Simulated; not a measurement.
# Na2GeO2: stable or not

The structure comes from a generated guess, relaxed at this level; another structure or a mixture of phases may lie lower.

Computed with DFT PBE, scalar-relativistic, plane waves, PAW. Plane waves to 420 eV, an 8×8×8 mesh through Γ for the 10-atom cell and 0.01 eV Gaussian smearing; no spin polarisation.

Space group Cmcm (No. 63). a = 11.086 Å, b = 6.237 Å, c = 4.571 Å, α = 90.00°, β = 90.00°, γ = 90.00°
```json
{"atom": "Na", "site": "8g", "symmetry": "..m", "x": "0.6684", "y": "0.8491", "z": "0.7500"}
{"atom": "Ge", "site": "4c", "symmetry": "m2m", "x": "0.0000", "y": "0.8871", "z": "0.7500"}
{"atom": "O", "site": "8g", "symmetry": "..m", "x": "0.8671", "y": "0.7220", "z": "0.7500"}
```

Energies over the elements count from the elements' standard structures at the same level (O₂ as a molecule), with no fitted energy shifts.

Question: These tests were run: energy against the elements; random kick, then relaxation without symmetry; phonons on a 1×1×2 q mesh; elastic tensor. What do they show?

Answer:

```tsv
test	result
energy against the elements	−1.453 eV/atom
random kick, then relaxation without symmetry	returns
phonons on a 1×1×2 q mesh	no imaginary mode on the mesh, but the interpolation dips to 42i cm⁻¹ between its points
elastic tensor	least eigenvalue 16 GPa
```

It fails none of these tests outright. Whether a mixture of other phases lies lower isn't tested here. Undecided within the accuracy: phonons on a 1×1×2 q mesh.

The kick test ran on a coarse mesh. The run for the phonons used an 8×8×8 k mesh. The run for the elastic tensor used an 8×8×8 k mesh.

Wall time of the runs, where recorded: PBE single point (10 atoms), 4 s; PBE cell relaxation (10 atoms), 39 s; PBE phonon run, 15 min; PBE elastic-constant run (10 atoms), 23 min. They ran on 4 threads of Arm Neoverse V1. Launch command: `dft run input.yaml --threads 4 --pin off --max-ram 8192MiB --backend cpu --events-out ev --progress --plain --runs-dir out`. This isn't a like-for-like benchmark. The hosts were shared, so the times are rough. The program was a development build.
